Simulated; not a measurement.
**Rb$_{2}$TeAu$_{2}$, a cell with a point defect**

```
Rb Te Au
1.0
     4.59938    0.02962   -0.02548
    -2.27404    3.88508   -0.04187
    -0.05648   -0.13977   10.06773
Rb Te Au
2 1 2
Direct
  0.00431 0.98206 0.01479
  0.02050 0.02458 0.50382
  0.68487 0.36727 0.24450
  0.37134 0.70434 0.24235
  0.66144 0.35567 0.75126
```

Method: r2SCAN, no spin polarisation; PAW, plane waves to 500 eV, 5×5×2 (shifted by 0, 0, 0.5 steps) mesh, fermi-dirac occupations (width 0.1 eV), atoms fixed.

Band edges: Within 0.7 eV of the edges, the states project mainly on Te p (57 %) and Au d (24 %) below the gap and on Te p (35 %), Au s (20 %) and Au d (12 %) above it.
Formation energy: -0.44 eV an atom against the elements' usual phases (free molecules for gases, crystals otherwise, with no correction for O₂ or N₂), so it is bound against them; other compounds may still compete. Relaxing would lower it.
Electronic structure: The gap on the k mesh is 0.35 eV; the mesh may miss the band edges, so the true gap of this level can be smaller.
Stress: The pressure is 3.0 GPa (compression positive), so with the atoms held at these fractions the cell would first expand; the forces are large, so a full relaxation may end otherwise. The principal stresses 0.4, 3.1, 5.4 GPa differ, so its shape would change too.
Charges: Bader charges in e: Rb +0.79, Te -0.29, Au -0.81 to -0.47. In the mean Rb gives up most and Au takes most.
Forces: The largest is on Rb1: 1.30 eV/Å, components (-0.08, 0.26, -1.27). It makes 145° with the line to a nearest neighbour, Te3 at 3.38 Å, pointing away from it.
Contacts: Te–Au at 2.56 Å: least valence density 0.55 e/Å³ and ELF 0.41 there. Rb–Te at 3.38 Å: least valence density 0.10 e/Å³ and ELF 0.07 there, a closed-shell (ionic or weak) contact. Rb–Au at 3.43 Å: least valence density 0.08 e/Å³ and ELF 0.05 there. These are pseudo-fields; inside the PAW spheres they differ from the all-electron ones.

Origin: a cell with a point defect, so it need not be a known compound. Caveats: an odd or shifted mesh can miss the band edges, so this level's true gap may be smaller; no spin-orbit coupling, which can shift this gap by tenths of an eV.

Time and hardware: the run behind this (5 atoms in its input) needed 82 s of wall time on 2 threads (processor not recorded). The program was a development build.
